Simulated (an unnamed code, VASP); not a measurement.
**Si2W in VASP and in the unnamed code**

INCAR

```
SYSTEM = Si2W
PREC     = Accurate       ! precision mode
ENCUT    = 600            ! plane-wave cutoff, eV
EDIFF    = 1E-7           ! SCF threshold, eV
ISMEAR   = 0              ! smearing method
SIGMA    = 0.1            ! smearing width, eV
LREAL    = .False.        ! projectors in reciprocal space
LASPH    = .True.         ! aspherical terms in the spheres
NELM     = 60             ! most SCF steps
ALGO     = Normal         ! electronic algorithm
ISIF     = 3              ! what is computed and relaxed
LWAVE    = .False.        ! write WAVECAR
LCHARG   = .False.        ! write CHGCAR
GGA      = PE             ! functional
IBRION   = 2              ! ionic algorithm
NSW      = 90             ! ionic steps
EDIFFG   = -0.04          ! ionic threshold
```

The input KPOINTS:

```
Automatic mesh
0
Gamma
  6 6 6
  0 0 0
```

The input POSCAR:

```
Si2W
1.0
    0.0000000000      2.8045965900      2.8045965900
    2.8045965900      0.0000000000      2.8045965900
    2.8045965900      2.8045965900      0.0000000000
Si W
2 1
Direct
    0.2500000000      0.2500000000      0.2500000000
    0.7500000000      0.7500000000      0.7500000000
    0.0000000000      0.0000000000      0.0000000000
```

Input for the unnamed code:

```yaml
crystal:
  lattice:
    - [0.0, 2.80459659, 2.80459659]
    - [2.80459659, 0.0, 2.80459659]
    - [2.80459659, 2.80459659, 0.0]
  atoms:
    - { symbol: Si, position: [0.25, 0.25, 0.25] }
    - { symbol: Si, position: [0.75, 0.75, 0.75] }
    - { symbol: W, position: [0.0, 0.0, 0.0] }
basis:
  ecutwfc: 420
kpoints:
  mp_grid: { grid: [6, 6, 6] }
hamiltonian:
  xc: pbe
scf:
  occupations: { method: gaussian, width: 0.1 }
  lower_state_search: "off"
output:
  forces: true
  stress: true
  eigenvalues: true
relax:
  adjacent_minimum: "off"
  f_tol: 0.04
  max_steps: 70
  cell: { stress_tol: 0.4 }
```

Alike in both runs: task relaxation of cell and atoms; functional PBE; k mesh 6 × 6 × 6; occupations gaussian, width 0.1 eV; no spin polarisation.

|  | VASP | unnamed code |
| --- | --- | --- |
| version | VASP 6.6.1 | unnamed code |
| potentials or method | VASP PAW PBE potentials, release 64 (Si, W_sv) | scalar-relativistic, plane waves, PAW |
| plane-wave cutoff (eV) | 600 | 420 |
| valence electrons in the cell | 22 | 22 |

|  | VASP | unnamed code | unnamed code less VASP |
| --- | --- | --- | --- |
| gap on the k mesh at the Fermi level, each at its own relaxed structure (eV) | none | none | - |
| relaxed volume (Å³/atom) | 17.11 | 17.06 | -0.044 |
| relaxed cell length with the largest relative difference (Å) | 4.171 | 4.168 | -0.0036 |
| energy change over the relaxation (meV/atom) | -186 | -185 | +1.4 |

A gap of «none» marks a metal or a gap that the smearing closes.

Caveats: the volume moved by over 15 % (VASP). The runs have no spin-orbit coupling, so splittings on W are missing.

How long it took:

- unnamed code: 2.5 s of wall time on 1 thread of an Intel Xeon 6975P-C (Granite Rapids), started by `dft run input.yaml --threads 1 --pin off --max-ram 2048MiB --backend cpu --events-out ev --progress --plain --runs-dir out`.

Each time is that of a single run on a shared host, so it is rough. The unnamed code's time covers its whole relaxation, of 4 steps. The unnamed code was a development build. These times show the scale of the cost.
